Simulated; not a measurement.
# Two states of EuPAu

```
CELL_PARAMETERS angstrom
2.10943 3.76069 0.03073
-2.17915 3.80095 -0.04255
0.13433 -0.01252 8.18048
ATOMIC_POSITIONS crystal
Au 0.33593 0.33206 0.75254
Au 0.68153 0.65214 0.24640
P 0.33649 0.33432 0.25257
P 0.67901 0.66357 0.75363
Eu 0.99838 0.98953 0.99732
Eu 0.00400 0.99870 0.50306
```

Method: r2SCAN, with U_eff = 4.23 eV on Eu f (atomic projectors); PAW, plane waves to 500 eV, 5×5×3 Γ-centred mesh, fermi-dirac occupations (width 0.1 eV), atoms fixed.

State A: Eu5 up, Eu6 up (collinear spin). State B: Eu5 up, Eu6 down (collinear spin).

Task: Which state is lower, and how do they differ?

Result: State A is lower by 0.8 meV an atom at zero smearing. So small a gap isn't resolved on this mesh where a state is a metal.

| state | free energy (meV/atom) | largest moment in a small sphere (μB) | net moment (μB/cell) | gap on mesh (eV) | pressure (GPa) | largest force (eV/Å) |
| --- | --- | --- | --- | --- | --- | --- |
| A | 0.0 | 6.92 | 14.01 | semimetal | 1.4 | 0.38 |
| B | 1.0 | 6.92 | 0.01 | 0.02 (under the smearing) | 1.6 | 0.37 |

Origin: a cell with some sites substituted, so it need not be a known compound. Caveats: the k mesh is coarse if the cell is a metal.

Run times: of two timed runs behind this (inputs of 6 atoms), the shorter took 2 min of wall time and the longer 2.9 min, on 2 threads of Intel Xeon Platinum 8259CL (Skylake/Cascade Lake). The hosts were shared, so the times are rough. The program was a development build.
